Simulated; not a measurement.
The elements of this relaxed trial crystal are hidden behind letters.

```
lattice vectors (Å)
   3.1493    0.0000    0.0000
   0.0000    4.4448    0.0000
   0.0000    0.0000    6.3230
fractional positions
X 0.0000 0.0000 0.0000
Z 0.5000 0.5000 0.2507
Z 0.0000 0.0000 0.5000
Z 0.5000 0.5000 0.7493
Q 0.0000 0.5000 0.5000
Q 0.5000 0.0000 0.7419
Q 0.0000 0.5000 0.0000
Q 0.5000 0.0000 0.2581
```

Level of theory: DFT PBE, scalar-relativistic, plane waves, PAW. The final run on the 8-atom cell used 420 eV, a Γ-centred 10×8×6 mesh, 0.10 eV smearing and no spin polarisation.

```
Space group                               : Pmmm (No. 47)
Conventional cell                         : a = 3.149 Å, b = 4.445 Å, c = 6.323 Å
Volume per atom                           : 11.06 Å³
Density                                   : 12.95 g/cm³
Formation energy                          : −1.06 eV/atom
Gap on the 10×8×6 mesh of the 8-atom cell : 0 eV (a metal)
```

Energies are uncorrected and count from the elements' standard states at the same level.

Problem. X is a d-block element of period 5, Z is a d-block element of period 6 and Q is a p-block element of period 2. Which elements are they?

Solution. X = Zr, Z = Ta, Q = N, so the formula is ZrTa3N4. Density times volume gives a mean mass of 12.95 × 11.06/1.6605 = 86.3 u per atom, and this set has 86.3 u. Zr has 6 N at 2.22–2.27 Å, 2 Zr at 3.15 Å and 10 Ta at 3.15–3.16 Å; Ta on a site of symmetry mm2 has 6 N at 2.22–2.23 Å, 8 Ta at 3.15–3.17 Å and 4 Zr at 3.15 Å; N on a site of symmetry mmm has 6 Ta at 2.22–2.23 Å; 3 more sites not described. Other sets within the hints have nearly the same mass, so mass alone doesn't settle it; this one was computed.

These runs have no spin–orbit coupling, which can matter for Ta. A structure relaxed within its symmetry needn't be a true minimum. Another cell of the same search, in P-6m2, lies 112 meV/atom lower, so this cell isn't the stable form at this level.

Wall times with 8 atoms in the input, where recorded: PBE single point (2 runs), 27 to 28 s each; PBE cell relaxation (4 runs), 21 s to 4 min each. They ran on one thread of Intel Xeon Platinum 8259CL (Skylake/Cascade Lake). Launch command: `dft run input.yaml --threads 1 --pin off --max-ram 2560MiB --backend cpu --events-out ev --progress --plain --runs-dir out`. The times give a sense of scale, and aren't a controlled comparison. The hosts were shared with other jobs. The program was a development build.
